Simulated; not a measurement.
The calculation used DFT PBE, scalar-relativistic, plane waves, PAW. The screen uses 420 eV, coarse Γ-centred meshes (up to 0.6 Å⁻¹ on the start cell), Gaussian smearing of 0.15 eV, tolerances of 0.08 eV/Å and 0.8 GPa and 16 steps at most, with the symmetry of each start kept. No spin polarisation. Energies are free energies per atom, good to about 0.1 eV/atom between metallic cells, end volumes are rough, and groups of ends are read at 0.1 Å.

Two unrelaxed guesses for Na₃GeBH₂:

Cell 1.

```
Na Ge B H
1.0
     5.27424    0.00000    0.00000
    -2.63712    4.56763    0.00000
     0.00000    0.00000    4.55455
Na Ge B H
3 1 1 2
Direct
  0.50000 0.00000 0.50000
  0.00000 0.50000 0.50000
  0.50000 0.50000 0.50000
  0.00000 0.00000 0.50000
  0.00000 0.00000 0.00000
  0.33333 0.66667 0.00000
  0.66667 0.33333 0.00000
```

Cell 2.

```
Na Ge B H
1.0
     2.45072    1.41493    4.20324
    -2.45072    1.41493    4.20324
     0.00000   -2.82985    4.20324
Na Ge B H
3 1 1 2
Cartesian
  -1.2254 -0.7075 4.2032
  0.0000 1.4149 4.2032
  1.2254 -0.7075 4.2032
  0.0000 0.0000 6.3049
  0.0000 0.0000 0.0000
  0.0000 0.0000 2.7923
  0.0000 0.0000 9.8174
```

**Question.** Which is lower as given, and which after relaxing?

**Answer.** As given, cell 1 is lower by 0.60 eV/atom. Relaxed, cell 1 is lower by 0.87 eV/atom, so the order holds. Cell 1 goes from P6/mmm at 15.7 Å³/atom to P6/mmm at 19.8 Å³/atom and gains 0.71 eV/atom. Cell 2 goes from R-3m at 12.5 Å³/atom to R-3m at 19.9 Å³/atom and gains 0.44 eV/atom. The closest pair in cell 1 goes from Ge–B at 2.28 Å to Ge–B at 1.80 Å. The closest pair in cell 2 goes from Na–H at 2.00 Å to Na–H at 2.50 Å. At the end: counting B, Ge or Na atoms around H (for each partner element, those within 1.25 times its shortest distance or 1.15 times the sum of covalent radii, where it is the nearest in units of that sum or under 1.3), cell 1 has H 6 and cell 2 has H 3. The lowest end among all the guesses of this search lies 0.24 eV/atom under the better of the two.

With hydrogen, zero-point motion can shift such differences by 10 meV/atom or more.

Run times: of two of the runs behind this (PBE cell relaxation; inputs of 7 atoms), the shorter took 19 s of wall time and the longer 24 s, on one thread of Intel Xeon at 2.7 GHz. Launch command: `dft run input.yaml --threads 1 --pin off --max-ram 2560MiB --backend cpu --events-out ev --progress --plain --runs-dir out`. The hosts were shared, so the times are rough. The program was a development build.
